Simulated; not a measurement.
**BiPt, a known structure type with other elements, at an estimated volume**

```
Pt Bi
1.0
     4.18085    0.00000    0.00000
    -2.09042    3.62072    0.00000
     0.00000    0.00000    5.78313
Pt Bi
2 2
Direct
  0.00000 0.00000 0.00000
  0.00000 0.00000 0.50000
  0.33333 0.66667 0.25000
  0.66667 0.33333 0.75000
```

Method: PBE, no spin polarisation; PAW, plane waves to 420 eV, 9×9×6 Γ-centred mesh, fermi-dirac occupations (width 0.1 eV), atoms fixed.

Give the Bader charges.

Bader charges in e: Bi +0.72, Pt -0.72. In the mean Bi gives up most and Pt takes most.

Is it stable against the elements?

-0.19 eV an atom against the elements' usual phases (free molecules for gases, crystals otherwise, with no correction for O₂ or N₂), so it is bound against them; other compounds may still compete. Relaxing would lower it.

What do density and ELF say about some of the short contacts?

Pt–Bi at 2.81 Å: least valence density 0.37 e/Å³ and ELF 0.34 there. Pt–Pt at 2.89 Å: least valence density 0.32 e/Å³ and ELF 0.29 there. Both are smooth PAW fields, read partly inside the augmentation spheres.

Is there a gap?

It is a metal, with about 2 states/eV a cell as the mean within 0.25 eV of the Fermi level, mostly Bi p (47 %) and Pt d (40 %).

Is the cell too large or too small?

The pressure is 9.7 GPa (compression positive), so with the atoms held at these fractions the cell would first expand. The principal stresses 5.5, 11.9, 11.9 GPa differ, so its shape would change too.

Origin: a known structure type with other elements, at an estimated volume, so it need not be a known compound.

Cost: the run behind this (4 atoms in its input) needed 26 s of wall time on one thread (processor not recorded). The program was a development build.
